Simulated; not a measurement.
All numbers below come from an electronic-structure code, DFT PBE, scalar-relativistic, plane waves, PAW. All cells share a 420 eV cutoff and Γ-centred k meshes spaced about 0.3 Å⁻¹ or finer (0.25 for metals, 2π included). No spin polarisation.

Temperature and zero-point effects are left out.

Two relaxed structures of LiZr4N3:

A. Space group R-3m (No. 166), trigonal, a = 3.250 Å, c = 38.990 Å. Around Li lie 6 Zr at 3.19 Å and 6 Li at 3.25 Å; Zr on its first site is surrounded by 3 N at 2.26 Å, 9 Zr at 3.17–3.25 Å and 3 Li at 3.19 Å; Zr on its second site has 6 N at 2.27–2.32 Å and 12 Zr at 3.17–3.31 Å; N on a site of symmetry 3m is surrounded by 6 Zr at 2.26–2.27 Å; N on a site of symmetry -3m has 6 Zr at 2.32 Å.

B. Space group P-3m1 (No. 164), trigonal, a = 3.223 Å, c = 13.292 Å. Around Li lie 6 Li at 3.22 Å and 6 Zr at 3.24 Å; Zr on its first site is surrounded by 3 N at 2.22 Å, 9 Zr at 3.19–3.22 Å and 3 Li at 3.24 Å; around Zr on its second site lie 6 N at 2.32–2.33 Å and 12 Zr at 3.19–3.37 Å; around N on a site of symmetry -3m lie 6 Zr at 2.33 Å; N on a site of symmetry 3m is surrounded by 6 Zr at 2.22–2.32 Å.

Question: Which would you expect to be lower, and how large is the difference?

Answer: A is lower, by 56 meV/atom. A has space group R-3m (No. 166), 14.9 Å³/atom and no gap on its mesh; B has space group P-3m1 (No. 164), 15.0 Å³/atom and no gap. Counting N atoms around Li and Zr (those within 1.25 times the shortest such distance or 1.15 times the sum of covalent radii; the shortest distance is added where it is long for a bond; a slash parts the counts of unlike sites), A has Li 6 from 4.3 Å, Zr 3/6 and B has Li 2 from 3.9 Å, Zr 3/6. Both come from trial cells of a structure search.

Trial moments fell under 0.15 μB along the way in R-3m and P-3m1; another start might hold them. With atoms moved at random, A and B came back.

Wall-clock times with 8 atoms in the input, where recorded: PBE single point (2 runs), 9.7 to 21 s each; PBE cell relaxation (2 runs), 63 s to 2.7 min each. They ran on one thread of Intel Xeon 6975P-C (Granite Rapids). Launch command: `dft run input.yaml --threads 1 --pin off --max-ram 2560MiB --backend cpu --events-out ev --progress --plain --runs-dir out`. The times give a sense of scale, and aren't a controlled comparison. The hosts were shared with other jobs. The program was a development build.
